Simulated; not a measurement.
A crystal relaxed with r2SCAN has space group P2 (No. 3) and a = 4.564 Å, b = 5.336 Å, c = 4.895 Å, β = 93.5°.

| atom | site | x | y | z |
| --- | --- | --- | --- | --- |
| Zr | 1b | 0.0000 | 0.2964 | 0.5000 |
| Ge | 1c | 0.5000 | 0.1605 | 0.0000 |
| Ge | 1a | 0.0000 | 0.6714 | 0.0000 |
| Ge | 1d | 0.5000 | 0.8300 | 0.5000 |
| Xx | 2e | 0.3068 | 0.1024 | 0.3087 |
| Xx | 2e | 0.7652 | 0.3995 | 0.1475 |
| Xx | 2e | 0.7512 | 0.8991 | 0.1858 |
| Xx | 2e | 0.2343 | 0.6199 | 0.3274 |

The r2SCAN gap is indirect, 3.549 eV (k = (0.062, 0.198, 0) to Γ), below the direct gap of 3.555 eV at Γ. Least and direct gap differ so little that the kind isn't settled. HSE06 gives an indirect gap of 4.681 eV, from k = (0.062, 0.198, 0) to Γ; the least direct gap is 4.684 eV at Γ. Least and direct gap differ so little that the kind isn't settled. Meshes: r2SCAN 6×6×6, HSE06 4×4×4. r2SCAN's ε∞ is 4.6, 4.4 and 4.3 along x, y and z.

Q: Which element is Xx?
A. Se
B. O
C. S
D. Te

A: B. Xx is O: ZrGe₃O₈ on the sites of monoclinic HfO2 (relaxed group P2). Zr has 6 O at 2.02–2.22 Å; Ge has 6 O at 1.82–1.99 Å; Ge has 6 O at 1.89–1.97 Å; Ge has 6 O at 1.82–2.01 Å; O has 2 Ge at 1.82–1.91 Å and 1 Zr at 2.02 Å; O has 2 Ge at 1.87–1.97 Å and 1 Zr at 2.05 Å; O has 3 Ge at 1.93–2.01 Å; O has 2 Ge at 1.82–1.89 Å and 1 Zr at 2.22 Å.

Spin-unpolarised throughout. Whether this structure exists isn't addressed.

Spin-orbit coupling is left out.

Where an edge lies off the special points, it is a point of the mesh or the k point where a search put PBE's edge or least direct gap, reused for the other functionals, whose own edges may lie a little apart.

Coordinates of k points refer to the reciprocal vectors of the primitive cell of the runs.

The meshes of the hybrids are coarse, so their gaps aren't converged to the digits shown.

For a response run the program warns that the ground state's bands aren't all converged, so ε∞ carries an extra error.

Timing: 7 timed runs behind this (inputs of 12 atoms) took 7.4 to 99 s of wall time each (median 91 s), on one NVIDIA H100 GPU, with 2 threads of AMD EPYC 7R13 (Zen 3). Among them: PBE band structure, 7.4 s; r2SCAN single point, 14 s; r2SCAN relaxation, 28 s; HSE06 single point, 91 s; PBE relaxation, 99 s. Each time covers all that its run computed. The hosts were shared, and the program was a development build.
